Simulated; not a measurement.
**Is this SrTe structure a true minimum?**

The cell was reached from a generator's guess, though it ends in a space group that the part of the Crystallography Open Database at hand lists for this formula.

Theory: DFT PBE, scalar-relativistic, plane waves, PAW. Settings: cutoff 420 eV, Γ-centred mesh 8×8×8 on the computed 2-atom cell, Gaussian smearing of 0.02 eV; no spin polarisation.

The cell below (2 atoms, space group Fm-3m (No. 225)) is relaxed within its symmetry.

```
Sr Te
1.0
     0.00000    3.35925    3.35925
     3.35925    0.00000    3.35925
     3.35925    3.35925    0.00000
Sr Te
1 1
Direct
  0.00000 0.00000 0.00000
  0.50000 0.50000 0.50000
```

For the test a repeat of it with 8 atoms (edges 4.75, 8.23, 8.23 Å) was strained at random (σ = 1.5 % a component), the atoms were moved at random (σ = 0.05 Å), and all was relaxed again on a coarse 4×2×2 mesh (in the run’s order of axes) with 0.10 eV smearing, with no symmetry imposed.

Spin–orbit coupling, which can matter for Te, is left out.

Problem. Does it come back?

Solution. It returns, within 1 meV/atom of the unmoved cell on that mesh and with the same symmetry when read at 0.1 Å (P2_1/m at 0.01 Å, so small strains and shifts remain). No instability shows in this cell; modes of other wave vectors, which need another repeat, aren't tested.

Wall time of the runs, where recorded: PBE single point (8 atoms), 7.5 s; PBE cell relaxation (2 runs, 2 to 8 atoms), 3.8 to 36 s each. They ran on one thread of Intel Xeon 6975P-C (Granite Rapids). Launch command: `dft run input.yaml --threads 1 --pin off --max-ram 2560MiB --backend cpu --events-out ev --progress --plain --runs-dir out`. Each time covers all that its run computed. The hosts were shared, and the program was a development build.
